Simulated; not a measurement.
The calculation used DFT PBE, scalar-relativistic, plane waves, PAW. All cells share a 420 eV cutoff and Γ-centred k meshes spaced at most about 0.3 Å⁻¹ (2π included). No spin polarisation in the final relaxations.

All energies are static (0 K, no zero-point motion). All come from trial cells, and lower structures may exist.

Question: These unrelaxed guesses for Mg₃ZnS₄ are each relaxed within their symmetry. Order them by the energy at which they end, lowest first.
A.

```
Mg Zn S
1.0
     5.42980    0.00000    0.00000
     0.00000    5.42980    0.00000
     0.00000    0.00000    5.42980
Mg Zn S
3 1 4
Direct
  0.00000 0.00000 0.50000
  0.50000 0.00000 0.00000
  0.00000 0.50000 0.00000
  0.50000 0.50000 0.50000
  0.50000 0.50000 0.00000
  0.00000 0.50000 0.50000
  0.50000 0.00000 0.50000
  0.00000 0.00000 0.00000
```

B.

```
Mg Zn S
1.0
     5.42980    0.00000    0.00000
     0.00000    5.42980    0.00000
     0.00000    0.00000    5.42980
Mg Zn S
3 1 4
Direct
  0.50000 0.00000 0.50000
  0.50000 0.50000 0.00000
  0.00000 0.50000 0.50000
  0.00000 0.00000 0.00000
  0.25000 0.75000 0.75000
  0.25000 0.25000 0.25000
  0.75000 0.75000 0.25000
  0.75000 0.25000 0.75000
```

Answer: B (ends in P-43m, 0 meV/atom), A (ends in Pm-3m, 66 meV/atom).

Some candidate types were left out of the draw beforehand, so a known form may be missing.

Of two of the runs behind this (PBE cell relaxation; inputs of 8 atoms), the shorter took 15 s of wall time and the longer 22 s, on one thread of Intel Xeon 6975P-C (Granite Rapids). Launch command: `dft run input.yaml --threads 1 --pin off --max-ram 2560MiB --backend cpu --events-out ev --progress --plain --runs-dir out`. The hosts were shared with other jobs. The program was a development build.
